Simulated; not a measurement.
## A series in volume per atom on SiRu

Results calculated with an electronic-structure code, not measured. Periodic Kohn-Sham DFT of a crystal at fixed atoms; pressure and stress are positive in compression; the energy is the free energy less that of spherical unpolarised free atoms; site moments are those in the method's own spheres, positive along +z.

Cell of the first row (space group Fm-3m, No. 225):
```
cell vectors (Å)
   0.0000     2.3935     2.3935
   2.3935     0.0000     2.3935
   2.3935     2.3935     0.0000
atoms (fractions of the cell vectors)
Ru  0.00000  0.00000  0.00000
Si  0.50000  0.50000  0.50000
```

Settings of every row: method frozen-core PAW; functional PBE; relativity scalar; k mesh 12x12x12; filling fermi-dirac; smearing width 0.08 eV; wave cutoff 420 eV; paw set soft_2.

Atom start moment: 0 on all atoms.

Limits: the cell comes from a prototype or a list of computed structures and needn't be the stable phase.

```csv
row,volume per atom (Å³),pressure (GPa)
1,13.712,13.088
2,14.288,?
3,14.579,0.015
4,14.871,-3.507
5,15.454,-9.487
```

Question: what pressure should row 2 give?

Worked fit of pressure. Take u = (V_r/V)^(2/3) − 1 with V_r = 14.725 Å³ an atom, which is twice the finite (Eulerian) strain; such expansions in the strain, on which the Birch-Murnaghan equation of state is built, carry the rest volume and the bulk modulus. The shown rows have u = 0.04866, 0.00667, -0.00656, -0.0317. Least squares give pressure = −1.7959 + 267.521 × u + 787.79 × u² GPa; a straight line predicts inner rows, each left out in turn, worse (root mean square 0.8 against 0.019 GPa). The rows lie off it by 0.001, -0.009, 0.010, -0.002 (root mean square 0.0068 GPa). The pressure vanishes at u = 0.0066, or V = 14.58 Å³ an atom, and there the bulk modulus at fixed shape and fractions is B = −V dP/dV = (2/3)(1 + u) dP/du = 186 GPa. The withheld row has u = 0.02029, so the fit gives −1.7959 + 267.521 × (0.02029) + 787.79 × (0.02029)² = 3.956 GPa.

The calculation gave 3.943 GPa. The fit lies 0.013 GPa (0.058 % of the column's range) above it; its largest miss of a shown row is 0.010 GPa.

Time and hardware: 5 timed runs behind this (inputs of 2 atoms) took 2.4 to 12 s of wall time each (median 2.5 s), on one thread (processor not recorded). The program was a development build.
